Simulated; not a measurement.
The system is TlS.

```xyz
2
Lattice="0.0000 2.9287 2.9287 2.9287 0.0000 2.9287 2.9287 2.9287 0.0000" Properties=species:S:1:pos:R:3 pbc="T T T"
Tl    0.0000    0.0000    0.0000
S     2.9287    2.9287    2.9287
```

The cell was built by a generator and needn't be a form met in nature.

| Quantity | Value |
| --- | --- |
| Program | unnamed code |
| Task | relaxation of cell and atoms |
| Functional | PBEsol |
| Potentials or basis | built-in PAW |
| Cutoff | 420 eV (not typed: the program's choice for these potentials) |
| k mesh | 8 × 8 × 8 |
| Occupations | fermi-dirac, width 0.05 eV |
| Spin | no spin polarisation |

At the start: volume 25.12 Å³/atom.

Task: Where does the relaxation end?

Result: It ends after 5 steps and the volume is 23.48 Å³/atom (-6.5 %); space group Fm-3m (No. 225, to 0.05 Å).

Step by step:
| step | energy change (eV) | largest force (eV/Å) | volume (Å³) |
| --- | --- | --- | --- |
| 1 | 0.0000 | 0.0000 | 50.24 |
| 2 | -0.0324 | 0.0000 | 45.90 |
| 3 | -0.0366 | 0.0000 | 47.11 |
| 4 | -0.0367 | 0.0000 | 46.96 |
| 5 | -0.0361 | 0.0000 | 46.96 |

Final structure:
```
Tl S
1.0
     0.00000    2.86356    2.86356
     2.86356    0.00000    2.86356
     2.86356    2.86356    0.00000
Tl S
1 1
Direct
  0.00000 0.00000 0.00000
  0.50000 0.50000 0.50000
```

Caveat: the plane-wave basis is chosen anew once the cell has moved, so the energies of steps on either side of that aren't comparable; the PAW data sets come from PBE, with cores solved anew for the run's functional, which leaves a small shift of forces and pressure.

The PBEsol cell relaxation behind this (2 atoms in its input) needed 3.9 s (wall time) on 2 threads of Arm Neoverse V1, with a peak memory of 0.31 GiB. The command was `dft run input.yaml --threads 2 --pin off --max-ram 5632MiB --backend cpu --events-out ev --progress --plain --runs-dir out`. The host was shared, so the time is rough. The program was a development build.
